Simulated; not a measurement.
# Two states of NiF$_{2}$

```
Ni F
1.0
     4.60683    0.00000    0.00000
     0.00000    4.60683    0.00000
     0.00000    0.00000    3.02831
Ni F
2 4
Cartesian
  0.0000 0.0000 0.0000
  2.3034 2.3034 1.5142
  1.4005 1.4005 0.0000
  3.2064 3.2064 0.0000
  3.7039 0.9029 1.5142
  0.9029 3.7039 1.5142
```

Single point with PBE, with U_eff = 3.61 eV on Ni d (all-electron-ortho-atomic projectors). Cutoff 420 eV, PAW datasets, 5×5×8 Γ-centred k mesh, gaussian filling (width 0.0161 eV).

State A: Ni1 down, Ni2 up (collinear spin). State B: Ni1 up, Ni2 up (collinear spin).

**Question.** Which state is lower, and how do they differ?

**Answer.** State A is lower by 11.6 meV an atom at zero smearing.

| state | free energy (meV/atom) | largest moment in a small sphere (μB) | net moment (μB/cell) | gap on mesh (eV) | pressure (GPa) | largest force (eV/Å) |
| --- | --- | --- | --- | --- | --- | --- |
| A | 0.0 | 1.70 | 0.00 | 3.79 | 11.7 | 0.21 |
| B | 11.6 | 1.72 | 4.00 | 3.13 | 12.2 | 0.18 |

Origin: a known structure type with other elements, at an estimated volume, so it need not be a known compound. Caveats: atoms or cell far from equilibrium; gaps of Fe, Co and Ni magnets come out low on these datasets; an odd or shifted mesh can miss the band edges, so this level's true gap may be smaller.

Cost: of two timed runs behind this (inputs of 6 atoms), the shorter took 47 s of wall time and the longer 2 min, on one thread (processor not recorded). The program was a development build.
